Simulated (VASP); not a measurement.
Runs of VASP 6.6.1 on Zr3Ge. The structure is cubic, space group Fm-3m (No. 225). The conventional cell has a = 6.888 Å, b = 6.888 Å, c = 6.888 Å, α = 90.00°, β = 90.00°, γ = 90.00°. Zr (site symmetry -43m) is surrounded by 4 Zr at 2.98 Å and 4 Ge at 2.98 Å. Zr (site symmetry m-3m) is surrounded by 8 Zr at 2.98 Å. Ge (site symmetry m-3m) is surrounded by 8 Zr at 2.98 Å. The cell was built by a generator and needn't be a form met in nature.

```tsv
level	potentials or basis	gap on the mesh (eV)	pressure (GPa)	relaxed volume (Å³/atom)
RPBE	VASP PAW PBE potentials, release 64 (Zr_sv, Ge_d)	none	0.0	20.89
revPBE	VASP PAW PBE potentials, release 64 (Zr_sv, Ge_d)	none	0.0	(a)
PBEsol	VASP PAW PBE potentials, release 64 (Zr_sv, Ge_d)	none	-0.1	19.61
vdW-DF-cx	VASP PAW PBE potentials, release 64 (Zr_sv, Ge_d)	none	0.0	19.70
AM05	VASP PAW PBE potentials, release 64 (Zr_sv, Ge_d)	none	-0.1	19.57
PBE	VASP PAW PBE potentials, release 64 (Zr_sv, Ge_d)	none	0.0	-
rev-vdW-DF2	VASP PAW PBE potentials, release 64 (Zr_sv, Ge_d)	none	0.0	20.02
PW91	VASP PAW PBE potentials, release 64 (Zr_sv, Ge_d)	none	0.0	-
BLYP	VASP PAW PBE potentials, release 64 (Zr_sv, Ge_d)	none	0.0	21.39
optB88-vdW	VASP PAW PBE potentials, release 64 (Zr_sv, Ge_d)	none	0.0	(b)
LDA	VASP PAW LDA potentials, release 64 (Zr_sv, Ge_d)	none	0.0	19.08
```

Alike in all rows: task relaxation of cell and atoms; no spin polarisation; cell relaxed; k mesh 5 × 5 × 5; cutoff (eV) 600; smearing fermi-dirac 0.05 eV.

Problem. Estimate the missing entries.

Solution. (a) 20.76; (b) 20.30.

Caveats: the PAW data sets were made with another functional, which shifts forces and pressure a little (some runs); the relaxation stopped at its first step, so nothing moved (some runs).

A k mesh can miss the band edges, and the runs leave out spin-orbit coupling on Ge, Zr.

A gap of «none» marks a metal or a gap under the smearing width.

Time and hardware: 11 timed runs behind this (inputs of 4 atoms) took 30 s to 4.5 min of wall time each (median 79 s), on one MPI rank of Intel Xeon Platinum 8488C (Sapphire Rapids). Of these: PBE cell relaxation, 30 s; revPBE cell relaxation, 74 s; RPBE cell relaxation, 77 s; AM05 cell relaxation, 92 s; optB88-vdW cell relaxation, 4.4 min; vdW-DF-cx cell relaxation, 4.5 min. Launch command: `mpirun -np 1 vasp_std > vasp.out`. The times give a sense of scale, and aren't a controlled comparison. The hosts were shared with other jobs.
